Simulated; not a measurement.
Put ZrB2 in R-3m (No. 166): Zr on 6c; B on 6c and 6c. The guess for ZrB2 was proposed by analogy with related compounds.

All numbers below come from DFT PBE, scalar-relativistic, plane waves, PAW. Cutoff 420 eV, Γ-centred mesh, Gaussian smearing, no spin polarisation.

Energies over the elements count from the elements' standard structures at the same level, with no fitted energy shifts.

Q: Which cell and coordinates does it relax to?

A:

Space group R-3m:H (No. 166). a = 3.157 Å, b = 3.157 Å, c = 23.313 Å, α = 90.00°, β = 90.00°, γ = 120.00°
```csv
atom,site,symmetry,x,y,z
Zr,6c,3m,0.3333,0.6667,0.7423
B,6c,3m,0.6667,0.3333,0.6675
B,6c,3m,0.3333,0.6667,0.8434
```

Zr is surrounded by 1 B at 2.36 Å, 9 B at 2.52–2.62 Å and 6 Zr at 3.16 Å; B on its first site is surrounded by 3 B at 1.82 Å and 6 Zr at 2.52–2.55 Å; around B on its second site lie 3 B at 1.88 Å, 1 Zr at 2.36 Å and 3 Zr at 2.62 Å. Another local minimum with the same sites may exist.

Q: Where does its energy lie, and is it a metal?

A: The energy over the elements is −0.58 eV/atom and the gap on the 12×12×12 mesh of the 6-atom cell is 0 eV (a metal).

The last run used Gaussian smearing of 0.10 eV. Symmetry constrained the relaxation, so the result can be a saddle point. Another cell of the same search, in P6/mmm, lies 0.44 eV/atom lower, so this cell isn't the stable form at this level.

Wall-clock times, where recorded: PBE single point (6 atoms), 13 s; PBE cell relaxation (3 runs, 3 to 6 atoms), 12 to 85 s each. They ran on one thread of Arm Neoverse V2. Launch command: `dft run input.yaml --threads 1 --pin off --max-ram 2560MiB --backend cpu --events-out ev --progress --plain --runs-dir out`. This isn't a like-for-like benchmark. The hosts were shared, so the times are rough. The program was a development build.
